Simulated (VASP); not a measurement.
A VASP 6.6.1 single-point calculation on BeSe

INCAR

```
LCHARG = .FALSE.
IBRION = -1
LWAVE = .FALSE.
NSW = 0
GGA = PE
ISMEAR = -1
NELM = 120
SIGMA = 0.02
NBANDS = 5
LREAL = .FALSE.
EDIFF = 1E-7
ENCUT = 520
ISIF = 2
LASPH = .TRUE.
PREC = Accurate
```

KPOINTS

```
KPOINTS created by Atomic Simulation Environment
0
Gamma
8 8 8
0 0 0
```

POSCAR

```
Be Se
 1.0000000000000000
     0.0000000000000000    2.5552250208000000    2.6008519902999998
     2.5552250208000000    0.0000000000000000    2.6008519902999998
     2.5552250208000000    2.5552250208000000    0.0000000000000000
 Be  Se
   1   1
Cartesian
  0.0000000000000000  0.0000000000000000  0.0000000000000000
  1.2776125104000000  1.2776125104000000  1.3004259951499999
```

The recommended PBE PAW datasets give the neutral cell 8 valence electrons.

Command

```
mpirun -np 1 vasp_std
```

Question: How does this run end, and what does it give?

Answer: It converged. Results: gap between bands v and c on the k mesh 2.54 eV; least direct gap on the k mesh 4.35 eV; pressure 1.9 GPa. Band v is the last that the valence electrons fill when counted band by band, and c is the next.

OSZICAR

```
N       E                     dE             d eps       ncg     rms          rms(c)
DAV:   1     0.336878342730E+02    0.33688E+02   -0.36477E+03   590   0.133E+03
DAV:   2    -0.732807142630E+01   -0.41016E+02   -0.39104E+02   855   0.191E+02
DAV:   3    -0.895333476985E+01   -0.16253E+01   -0.16148E+01   665   0.508E+01
DAV:   4    -0.897380773606E+01   -0.20473E-01   -0.20473E-01  1030   0.554E+00
DAV:   5    -0.897382826947E+01   -0.20533E-04   -0.20533E-04   735   0.129E-01    0.340E+00
DAV:   6    -0.888495093830E+01    0.88877E-01   -0.59637E-02   655   0.254E+00    0.213E+00
DAV:   7    -0.885147593622E+01    0.33475E-01   -0.10768E-01   670   0.344E+00    0.246E-01
DAV:   8    -0.885249340816E+01   -0.10175E-02   -0.22885E-03   780   0.572E-01    0.435E-02
DAV:   9    -0.885264394364E+01   -0.15054E-03   -0.18199E-04   850   0.171E-01    0.221E-02
DAV:  10    -0.885266054600E+01   -0.16602E-04   -0.14965E-05   770   0.464E-02    0.918E-03
DAV:  11    -0.885266381578E+01   -0.32698E-05   -0.55805E-06   755   0.290E-02    0.746E-04
DAV:  12    -0.885266387830E+01   -0.62519E-07   -0.81105E-08   930   0.371E-03
   1 F= -.88526639E+01 E0= -.88526639E+01  d E =-.274451E-11
```

On sound settings PBE gives a gap of 2.54 eV on its mesh and a pressure of 1.9 GPa for the intended cell.

Time and hardware: the VASP run behind this (2 atoms in its input) took 9.8 s (wall time) on one MPI rank of Intel Xeon Platinum 8488C. The host was shared with other jobs.
